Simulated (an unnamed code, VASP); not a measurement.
Hf5N4 in VASP and in the unnamed code

The input POSCAR:

```
Hf5N4
1.0
    3.1830776067      0.0000000000      0.0000000000
   -1.5915388034      2.7566260697      0.0000000000
    0.0000000000      0.0000000000     25.3958879309
Hf N
5 4
Direct
    0.3333333333      0.6666666667      0.2953234012
    0.0000000000      0.0000000000      0.3976617006
    0.6666666667      0.3333333333      0.5000000000
    0.3333333333      0.6666666667      0.6023382994
    0.0000000000      0.0000000000      0.7046765988
    0.6666666667      0.3333333333      0.3464925509
    0.3333333333      0.6666666667      0.4488308503
    0.0000000000      0.0000000000      0.5511691497
    0.6666666667      0.3333333333      0.6535074491
```

INCAR.step1

```
PREC = Accurate
ENCUT = 520
ISMEAR = 0
SIGMA = 0.1
LREAL = F
LASPH = T
NELM = 60
LDIPOL = T
IDIPOL = 3
DIPOL = 0.5 0.5 0.500
NBANDS = 45
GGA = PE
ALGO = Normal
EDIFF = 1E-4
LWAVE = T
LCHARG = F
```

The input INCAR.step2:

```
PREC = Accurate
ENCUT = 520
EDIFF = 1E-6
ISMEAR = 0
SIGMA = 0.1
LREAL = F
LASPH = T
NELM = 60
ALGO = Normal
ISIF = 2
LWAVE = F
LCHARG = F
LDIPOL = T
IDIPOL = 3
DIPOL = 0.5 0.5 0.500
METAGGA = R2SCAN
LMIXTAU = T
NBANDS = 45
ISTART = 1
```

The input KPOINTS:

```
Automatic mesh
0
Gamma
  12 12 1
```

Input for the unnamed code:

```yaml
crystal:
  lattice:
    - [3.1830776067, 0.0, 0.0]
    - [-1.5915388034, 2.7566260697, 0.0]
    - [0.0, 0.0, 25.3958879309]
  atoms:
    - { symbol: Hf, position: [0.3333333333, 0.6666666667, 0.2953234012] }
    - { symbol: "N", position: [0.6666666667, 0.3333333333, 0.3464925509] }
    - { symbol: Hf, position: [0.0, 0.0, 0.3976617006] }
    - { symbol: "N", position: [0.3333333333, 0.6666666667, 0.4488308503] }
    - { symbol: Hf, position: [0.6666666667, 0.3333333333, 0.5] }
    - { symbol: "N", position: [0.0, 0.0, 0.5511691497] }
    - { symbol: Hf, position: [0.3333333333, 0.6666666667, 0.6023382994] }
    - { symbol: "N", position: [0.6666666667, 0.3333333333, 0.6535074491] }
    - { symbol: Hf, position: [0.0, 0.0, 0.7046765988] }
basis:
  ecutwfc: 500
kpoints:
  mp_grid: { grid: [12, 12, 1] }
hamiltonian:
  xc: r2scan
scf:
  occupations: { method: gaussian, width: 0.1 }
output:
  forces: true
  stress: true
  eigenvalues: true
  write_density: true
  write_potential: true
  elf: true
  volumetric_format: npy
efield:
  axis: 3
  dipole_correction: true
  ramp_width: 0.04
```

Alike in both runs: task single point; functional r2SCAN; k mesh 12 × 12 × 1; occupations gaussian, width 0.1 eV; no spin polarisation.

|  | VASP | unnamed code |
| --- | --- | --- |
| version | VASP 6.6.1 | unnamed code |
| potentials or method | VASP PAW PBE potentials, release 64 (Hf_pv, N) | scalar-relativistic, plane waves, PAW |
| plane-wave cutoff (eV) | 520 | 500 |
| valence electrons in the cell | 70 | 150 |

```tsv
	VASP	unnamed code	unnamed code less VASP
gap on the k mesh at the Fermi level (eV)	none	none	-
rms of the force components (eV/Å)	0.261	0.254	-0.0062
work function, face that differs most (eV)	4.56	4.58	+0.022
```

A gap of «none» marks a metal or a gap that the smearing closes. The two sets of potentials don't hold the same shells in valence. The unnamed code warned: «xc_potential_rough_in_thin_density».

Caveats: the PAW data sets were made with another functional, which shifts forces and pressure a little (VASP). Spin-orbit coupling is left out, which matters for the levels of Hf.
